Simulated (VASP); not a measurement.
# VN in VASP: relaxation of the atoms with PBE

Aim: the relaxation of the atoms of VN with PBE.

Program: VASP 6.6.1. These are calculated values, not measurements. Logs are shortened: lines on timing, memory, paths and dates and some standing lists are left out, and cuts for length are marked.

## (1) Starting point

The cell holds a slab with vacuum, 8 atoms: a = 2.912 Å, b = 2.912 Å, c = 26.833 Å, α = 90.00°, β = 90.00°, γ = 90.00°.

The cell was built by a generator and needn't be a form met in nature.

## (2) Relaxation of the atoms, PBE

INCAR

```
  PREC = Accurate
  ENCUT = 520
  EDIFF = 1E-6
  ISMEAR = 1
  SIGMA = 0.1
  LREAL = False
  LASPH = True
  NELM = 120
  ALGO = Fast
  ISIF = 2
  LWAVE = False
  LCHARG = False
  LDIPOL = True
  IDIPOL = 3
  DIPOL = 0.5 0.5 0.500
  GGA = PE
  IBRION = 2
  NSW = 90
  EDIFFG = -0.02
  KPAR = 2
```

KPOINTS

```
regular mesh
0
Gamma
  11 11 1
```

POSCAR

```
VN
1.0
    2.9124880100      0.0000000000      0.0000000000
    0.0000000000      2.9124880100      0.0000000000
    0.0000000000      0.0000000000     26.8333183600
V N
4 4
Selective dynamics
Direct
    0.0000000000      0.0000000000      0.3848759600  F F F
    0.5000000000      0.5000000000      0.4616253200  T T T
    0.0000000000      0.0000000000      0.5383746800  T T T
    0.5000000000      0.5000000000      0.6151240400  T T T
    0.5000000000      0.5000000000      0.3848759600  F F F
    0.0000000000      0.0000000000      0.4616253200  T T T
    0.5000000000      0.5000000000      0.5383746800  T T T
    0.0000000000      0.0000000000      0.6151240400  T T T
```

Potentials or basis: VASP PAW PBE potentials, release 64 (V_sv, N).

The run is started by

```
> cat potpaw_PBE.64/V_sv/POTCAR potpaw_PBE.64/N/POTCAR > POTCAR
> mpirun -np 2 vasp_std > vasp.out
```

OUTCAR:

```text
PREC = Accurate
   ENCUT = 520
   EDIFF = 1E-6
   ISMEAR = 1
   LREAL = False
   LASPH = True
   NELM = 120
   ISIF = 2
   GGA = PE
   IBRION = 2
   NSW = 90
   EDIFFG = -0.02

 ion  position               nearest neighbor table
   1  0.000  0.000  0.385-   6 2.06   5 2.06   5 2.06   5 2.06   5 2.06   2 2.91   2 2.91   2 2.91
                             2 2.91
   2  0.500  0.500  0.462-   7 2.06   5 2.06   6 2.06   6 2.06   6 2.06   6 2.06   3 2.91   3 2.91
                             3 2.91   3 2.91   1 2.91   1 2.91   1 2.91   1 2.91
   3  0.000  0.000  0.538-   6 2.06   8 2.06   7 2.06   7 2.06   7 2.06   7 2.06   2 2.91   2 2.91
                             2 2.91   2 2.91   4 2.91   4 2.91   4 2.91   4 2.91
   4  0.500  0.500  0.615-   7 2.06   8 2.06   8 2.06   8 2.06   8 2.06   3 2.91   3 2.91   3 2.91
                             3 2.91
   5  0.500  0.500  0.385-   2 2.06   1 2.06   1 2.06   1 2.06   1 2.06
   6  0.000  0.000  0.462-   3 2.06   1 2.06   2 2.06   2 2.06   2 2.06   2 2.06
   7  0.500  0.500  0.538-   2 2.06   4 2.06   3 2.06   3 2.06   3 2.06   3 2.06
   8  0.000  0.000  0.615-   3 2.06   4 2.06   4 2.06   4 2.06   4 2.06

  LATTYP: Found a simple tetragonal cell.
 ALAT       =     2.9124880100
 C/A-ratio  =     9.2131944468

  Lattice vectors:

 A1 = (   2.9124880100,   0.0000000000,   0.0000000000)
 A2 = (   0.0000000000,   2.9124880100,   0.0000000000)
 A3 = (   0.0000000000,   0.0000000000,  26.8333183600)

Analysis of symmetry for initial positions (statically):
=====================================================================
 Subroutine PRICEL returns:
 Original cell was already a primitive cell.

 Routine SETGRP: Setting up the symmetry group for a
 simple tetragonal supercell.

 Subroutine GETGRP returns: Found 16 space group operations
 (whereof  8 operations were pure point group operations)
 out of a pool of 16 trial point group operations.

The static configuration has the point symmetry C_4v.
 The point group associated with its full space group is D_4h.

Analysis of symmetry for dynamics (positions and initial velocities):
=====================================================================
 Subroutine PRICEL returns:
 Original cell was already a primitive cell.

 Routine SETGRP: Setting up the symmetry group for a
 simple tetragonal supercell.

 Subroutine GETGRP returns: Found 16 space group operations
 (whereof  8 operations were pure point group operations)
 out of a pool of 16 trial point group operations.

The dynamic configuration has the point symmetry C_4v.
 The point group associated with its full space group is D_4h.

Analysis of constrained symmetry for selective dynamics:
=====================================================================
 Subroutine PRICEL returns:
 Original cell was already a primitive cell.

 Routine SETGRP: Setting up the symmetry group for a
 simple tetragonal supercell.

 Subroutine GETGRP returns: Found  8 space group operations
 (whereof  8 operations were pure point group operations)
 out of a pool of 16 trial point group operations.

The constrained configuration has the point symmetry C_4v.

 Subroutine INISYM returns: Found  8 space group operations
 (whereof  8 operations are pure point group operations),
 and found     1 'primitive' translations

----------------------------------------------------------------------------------------

                                     Primitive cell

  volume of cell :     227.6159

  direct lattice vectors                    reciprocal lattice vectors
     2.912488010  0.000000000  0.000000000     0.343349053  0.000000000  0.000000000
     0.000000000  2.912488010  0.000000000     0.000000000  0.343349053  0.000000000
     0.000000000  0.000000000 26.833318360     0.000000000  0.000000000  0.037267102

  length of vectors
     2.912488010  2.912488010 26.833318360     0.343349053  0.343349053  0.037267102

  position of ions in fractional coordinates (direct lattice)
     0.000000000  0.000000000  0.384875960
     0.500000000  0.500000000  0.461625320
     0.000000000  0.000000000  0.538374680
     0.500000000  0.500000000  0.615124040
     0.500000000  0.500000000  0.384875960
     0.000000000  0.000000000  0.461625320
     0.500000000  0.500000000  0.538374680
     0.000000000  0.000000000  0.615124040

  ion indices of the primitive-cell ions
   primitive index   ion index
                 1           1
                 2           2
                 3           3
                 4           4
                 5           5
                 6           6
                 7           7
                 8           8

----------------------------------------------------------------------------------------

 KPOINTS: regular mesh

Automatic generation of k-mesh.
 Grid dimensions read from file:
 generate k-points for:   11   11    1

 Generating k-lattice:

  Cartesian coordinates                     Fractional coordinates (reciprocal lattice)
     0.031213550  0.000000000  0.000000000     0.090909091  0.000000000  0.000000000
     0.000000000  0.031213550  0.000000000     0.000000000  0.090909091  0.000000000
     0.000000000  0.000000000  0.037267102     0.000000000  0.000000000  1.000000000

  Length of vectors
     0.031213550  0.031213550  0.037267102

  Shift w.r.t. Gamma in fractional coordinates (k-lattice)
     0.000000000  0.000000000  0.000000000

 Subroutine IBZKPT returns following result:
 ===========================================

 Found     21 irreducible k-points:

 Following reciprocal coordinates:
            Coordinates               Weight
  0.000000  0.000000  0.000000      1.000000
  0.090909  0.000000  0.000000      4.000000
  0.181818  0.000000  0.000000      4.000000
  0.272727  0.000000  0.000000      4.000000
  0.363636  0.000000  0.000000      4.000000
  0.454545  0.000000  0.000000      4.000000
[... 13 lines left out ...]
  0.454545  0.363636  0.000000      8.000000
  0.454545  0.454545  0.000000      4.000000
   k-points           NKPTS =     21   k-points in BZ     NKDIM =     21   number of bands    NBANDS=     43
   number of dos      NEDOS =    301   number of ions     NIONS =      8
   total plane-waves  NPLWV = 115200
   dimension x,y,z NGX =    24 NGY =   24 NGZ =  200
   dimension x,y,z NGXF=    48 NGYF=   48 NGZF=  400
   ions per type =               4   4
   NGX,Y,Z   is equivalent  to a cutoff of  13.70, 13.70, 12.39 a.u.
   NGXF,Y,Z  is equivalent  to a cutoff of  27.40, 27.40, 24.78 a.u.
 SYSTEM =  unknown system
   PREC   = accura    normal or accurate (medium, high low for compatibility)
   ISTART =      0    job   : 0-new  1-cont  2-samecut
   ICHARG =      2    charge: 1-file 2-atom 10-const
   ISPIN  =      1    spin polarized calculation?
   LNONCOLLINEAR =      F non collinear calculations
   LSORBIT =      F    spin-orbit coupling
   LASPH  =      T    aspherical Exc in radial PAW
   ENCUT  =  520.0 eV  38.22 Ry    6.18 a.u.   5.42  5.42 49.89*2*pi/ulx,y,z
   NELM   =    120;   NELMIN=  2; NELMDL= -5     # of ELM steps
   EDIFF  = 0.1E-05   stopping-criterion for ELM
   LREAL  =      F    real-space projection
   EDIFFG = -.2E-01   stopping-criterion for IOM
   NSW    =     90    number of steps for IOM
   IBRION =      2    ionic relax: 0-MD 1-quasi-New 2-CG
   NFREE  =      1    steps in history (QN), initial steepest desc. (CG)
   ISIF   =      2    stress and relaxation
   ISYM   =      2    0-nonsym 1-usesym 2-fastsym
   POTIM  = 0.5000    time-step for ionic-motion
   TEBEG  =    0.0;   TEEND  =   0.0 temperature during run
   PSTRESS=    0.0 pullay stress
   NELECT =      72.0000    total number of electrons
   NUPDOWN=      -1.0000    fix difference up-down
   EMIN   =  10.00;   EMAX   =-10.00  energy-range for DOS
   EFERMI =   0.00;   METHOD = LEGACY
   ISMEAR =     1;   SIGMA  =   0.10  broadening in eV -4-tet -1-fermi 0-gaus
   EFERMI_NEDOS =   21; number of points for ismear=-14 and -15
   IALGO  =     68    algorithm
   IMIX   =      4    mixing-type and parameters
     AMIX     =   0.40;   BMIX     =  1.00
     AMIX_MAG =   1.60;   BMIX_MAG =  1.00
  volume/ion in A,a.u.               =      28.45       192.00
  Fermi-wavevector in a.u.,A,eV,Ry     =   1.115453  2.107901 16.928863  1.244236
  Thomas-Fermi vector in A             =   2.252058
   LORBIT       =      0    0 simple, 1 ext, 2 COOP (PROOUT), +10 PAW based schemes
   GGA     = PE    functional components
   LHFCALC =     F    Hartree Fock is set to
   AEXX    =    0.0000 exact exchange contribution
   IVDW    =     0    specifies the selected vdW correction
   LEPSILON=     F    determine dielectric tensor
   LRPA    =     F    only Hartree local field effects (RPA)
 conjugate gradient relaxation of ions
 non-spin polarized calculation
 RMM-DIIS sequential band-by-band and
 Methfessel and Paxton  Order N= 1 SIGMA  =   0.10
  energy-cutoff  :      520.00
  volume of cell :      227.62
 maximum number of plane-waves:      6219
 NGX is ok and might be reduce to    24
   NGX = 11   NGY = 11   NGZ = 99

--------------------------------------- Ionic step        1  -------------------------------------------

 number of electron      72.0000009 magnetization

 Free energy of the ion-electron system (eV)
  ---------------------------------------------------
  ext. energy  EPLUGINS =         0.00000000
  ---------------------------------------------------
  free energy    TOTEN  =       -75.85779434 eV

  energy without entropy =      -75.86179214  energy(sigma->0) =      -75.85912694

------------------------ aborting loop because EDIFF is reached ----------------------------------------

  FORCE on cell =-STRESS in cart. coord.  units (eV):
  Direction    XX          YY          ZZ          XY          YZ          ZX
  --------------------------------------------------------------------------------------
  -------------------------------------------------------------------------------------
  Total       -6.1116618     -6.1116618     -3.3819737      0.0000000      0.0000000     -0.0000000
  in kB      -43.0196847    -43.0196847    -23.8055453      0.0000000      0.0000000     -0.0000000
  external PRESSURE =     -36.6149716 kB  Pullay stress =       0.0000000 kB
[... 107 lines left out ...]
  FREE ENERGIE OF THE ION-ELECTRON SYSTEM (eV)
  ---------------------------------------------------
  free  energy   TOTEN  =       -76.1903250267 eV

  energy  without entropy=      -76.1901238162  energy(sigma->0) =      -76.19025796

 dipolmoment           0.000000      0.000000     -0.006350 electrons x Angstroem

 vacuum level on the upper side and lower side of the slab       (xc-potential included)        -0.011        -0.308

[... ionic steps 4 to 12 ...]

--------------------------------------- Ionic step       13  -------------------------------------------

 number of electron      72.0000013 magnetization

------------------------ aborting loop because EDIFF is reached ----------------------------------------
[... 79 lines left out ...]
--------------------------------------- Ionic step       15  -------------------------------------------

 number of electron      72.0000013 magnetization

 dipolmoment           0.000000      0.000000      0.019341 electrons x Angstroem

 Free energy of the ion-electron system (eV)
  ---------------------------------------------------
  ext. energy  EPLUGINS =         0.00000000
  ---------------------------------------------------
  free energy    TOTEN  =       -76.23371213 eV

  energy without entropy =      -76.23165780  energy(sigma->0) =      -76.23302736

 E-fermi :   1.1389     XC(G=0):  -4.8879

 val. band max:        1.1283595232   @ k =   0.2727   0.1818   0.0000
 cond. band min:       1.1415325613   @ k =   0.1818   0.0000   0.0000
 fundamental gap:      0.0131730381
 Fermi energy:         1.1389401500

 k-point     1 :       0.0000    0.0000    0.0000
  band No.  band energies     occupation
      1     -64.1592      2.00000
      2     -64.1245      2.00000
      3     -64.0818      2.00000
      4     -64.0274      2.00000
      5     -38.1311      2.00000
      6     -38.0331      2.00000
[... 955 lines left out ...]
     42       2.4544     -0.00000
     43       2.4783     -0.00000

------------------------ aborting loop because EDIFF is reached ----------------------------------------

 vacuum level on the upper side and lower side of the slab       (xc-potential included)         0.091        -0.305

  FORCE on cell =-STRESS in cart. coord.  units (eV):
  Direction    XX          YY          ZZ          XY          YZ          ZX
  --------------------------------------------------------------------------------------
  -------------------------------------------------------------------------------------
  Total       -6.1889836     -6.1889836     -0.1163919      0.0000000     -0.0000000      0.0000000
  in kB      -43.5639485    -43.5639485     -0.8192772      0.0000000     -0.0000000      0.0000000
  external PRESSURE =     -29.3157247 kB  Pullay stress =       0.0000000 kB
[... 23 lines left out ...]
  FREE ENERGIE OF THE ION-ELECTRON SYSTEM (eV)
  ---------------------------------------------------
  free  energy   TOTEN  =       -76.2337121347 eV

  energy  without entropy=      -76.2316577961  energy(sigma->0) =      -76.23302736

 reached required accuracy - stopping structural energy minimisation

 vacuum level on the upper side and lower side of the slab         4.862         4.458
```

Wall time 15 min (2 MPI ranks of Intel Xeon 6975P-C (Granite Rapids), shared host); peak memory 0.44 GiB.

What came out:

- Free energy: -76.2337 eV
- Energy gained by relaxing: 47.0 meV/atom
- Ionic steps: 15
- Band gap on the k mesh: none (metal or under the smearing width)

Step by step:
| step | energy change (eV) | largest force (eV/Å) | pressure (GPa) |
| --- | --- | --- | --- |
| 1 | 0.0000 | 2.4933 | -3.66 |
| 2 | -0.3308 | 2.0951 | -3.16 |
| 3 | -0.3325 | 2.0635 | -3.09 |
| 4 | -0.3645 | 1.9953 | -3.24 |
| 5 | -0.3720 | 1.9228 | -3.33 |
| 6 | -0.3720 | 1.9188 | -3.33 |
| 7 | -0.3736 | 1.9136 | -3.26 |
| 8 | -0.3739 | 1.9073 | -3.21 |
| 9 | -0.3743 | 1.9083 | -3.19 |
| 10 | -0.3743 | 1.9076 | -3.19 |
| 11 | -0.3747 | 1.9004 | -3.15 |
| 12 | -0.3754 | 1.8805 | -3.04 |
| 13 | -0.3755 | 1.8370 | -2.83 |
| 14 | -0.3757 | 1.8598 | -2.93 |
| 15 | -0.3759 | 1.8309 | -2.93 |

Final structure:
```
V N
1.0
     2.91249    0.00000    0.00000
     0.00000    2.91249    0.00000
     0.00000    0.00000   26.83332
V N
4 4
Direct
  0.00000 0.00000 0.38488
  0.50000 0.50000 0.45858
  0.00000 0.00000 0.53914
  0.50000 0.50000 0.60867
  0.50000 0.50000 0.38488
  0.00000 0.00000 0.45855
  0.50000 0.50000 0.53741
  0.00000 0.00000 0.61812
```

Caveat: the run has no spin polarisation.
